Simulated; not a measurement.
**Relaxing germanium (A15)**

Theory: DFT, PBEsol, plane waves (420 eV) with PAW, scalar-relativistic. The PAW files were generated under PBE, with cores re-solved for the functional.

k-point mesh 5×5×5, Fermi-Dirac smearing 0.1 eV, no spin polarisation. Cell and atoms relax.

Starting structure:

```yaml
crystal:
  lattice:
    - [5.3590374343, 0.0, 0.0]
    - [0.0, 5.3590374343, 0.0]
    - [0.0, 0.0, 5.3590374343]
  atoms:
    - { symbol: Ge, position: [0.0, 0.0, 0.0] }
    - { symbol: Ge, position: [0.5, 0.5, 0.5] }
    - { symbol: Ge, position: [0.25, 0.0, 0.5] }
    - { symbol: Ge, position: [0.75, 0.0, 0.5] }
    - { symbol: Ge, position: [0.5, 0.25, 0.0] }
    - { symbol: Ge, position: [0.5, 0.75, 0.0] }
    - { symbol: Ge, position: [0.0, 0.5, 0.25] }
    - { symbol: Ge, position: [0.0, 0.5, 0.75] }
hamiltonian:
  xc: pbesol
  pseudopotentials:
    kind: paw
    paw:
      Ge: "pseudopotentials/Ge.paw"
basis:
  ecutwfc: 420
  fft_grid_basis: typed
kpoints:
  mp_grid: { grid: [5, 5, 5], shift: [0, 0, 0] }
magnetization:
  spin_polarized: false
scf:
  occupations: { method: fermi_dirac, width: 0.1 }
relax:
  max_steps: 60
  f_tol: 0.01
  cell: {}
```

Problem. What cell does the relaxation end in?

Solution. Pm-3n with a = 5.329 Å; 18.92 Å³ per atom against 19.24 at the start (-1.7 %).

Problem. How much energy does the relaxation gain?

Solution. 1.2 meV per atom.

Time and hardware: the PBEsol relaxation behind this (8 atoms in its input) took 4.9 s on 4 threads of Arm Neoverse V2, with a peak memory of 0.56 GiB. Command: `dft run input.yaml --threads 4 --pin off --max-ram 8192MiB --backend cpu --events-out ev --progress --plain --runs-dir out`. The host was shared with other jobs. The program was a development build.
